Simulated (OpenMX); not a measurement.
**VAs in OpenMX: the effect of Hubbard term**

VAs:

```
V As
1.0
     3.06811    0.00000    0.00000
     0.00000    3.06811    0.00000
     0.00000    0.00000    3.06811
V As
1 1
Direct
  0.00000 0.00000 0.00000
  0.50000 0.50000 0.50000
```

The cell was built by a generator and needn't be a form met in nature.

Alike in all runs:

| Property | Result |
| --- | --- |
| Program | OpenMX 3.8.5 |
| Task | single point |
| Functional | PBE |
| Potentials or basis | OpenMX 2013 PBE set, V6.0-s3p2d2, As7.0-s3p2d2, grid cutoff 500 Ry |
| k mesh | 7 × 7 × 7 |
| Occupations | fermi-dirac, width 0.05 eV |
| Spin | collinear spin, ferromagnetic start |
| Starting moments | [2.0, 0.0] μB |
| Hubbard projector | dual |
| Start of the occupations | no orbital polarisation |
| Hubbard shell | V d |
| Mixing scheme | rmm-diisk |
| SCF threshold | 1e-07 Ha |
| Solver | band |
| Max SCF cycles | 120 |

One run gave: moment 0.00 μB. Which Hubbard term did it use?
A. V U = 4 eV
B. V U = 0 eV
C. V U = 6 eV
D. V U = 2 eV

B.

```csv
Hubbard term,moment (μB)
V U = 0 eV,0.00
V U = 2 eV,2.37
V U = 4 eV,2.84
V U = 6 eV,2.99
```

Caveats: the U is typed as a test and isn't derived for this compound; U acts on the first radial function of the shell alone, so its value doesn't carry over to other programs (some runs).

Time and hardware: 4 timed runs behind this (PBE+U single point; inputs of 2 atoms) took 3.8 to 8.5 min of wall time each, on one thread of Intel Xeon 6975P-C (Granite Rapids). Launch command: `openmx VAs.dat -nt 1 > VAs.std`. The hosts were shared with other jobs, which can slow a run.
